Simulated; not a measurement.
## Equation of state of cobalt, bcc

Theory: DFT, PBE, plane waves (420 eV) with PAW, scalar-relativistic.

The cell is scaled uniformly from the relaxed one, with fractional coordinates and shape fixed. Energies are extrapolated to zero smearing, pressures are those at the given smearing. Magnetic state: ferromagnetic.

```tsv
V (Å³/atom)	E − E₀ (meV/atom)	P (GPa)	sphere moment (μB)
9.780	124.1	34.70	1.72
10.225	49.1	20.06	1.75
10.669	10.5	8.46	1.77
11.114	0.5	-0.41	1.82
11.558	11.4	-7.26	1.87
12.003	39.7	-12.94	1.90
12.447	82.2	-17.45	1.93
```

Fit a third-order Birch-Murnaghan equation.

V₀ = 11.09 Å³/atom, B₀ = 200 GPa, B₀′ = 5.1.

Run times: 7 timed runs behind this (PBE equation of state) took 8 to 13 s of wall time each (median 9.9 s), on one thread of Intel Xeon Platinum 8259CL (Skylake/Cascade Lake). The hosts were shared, and the program was a development build.
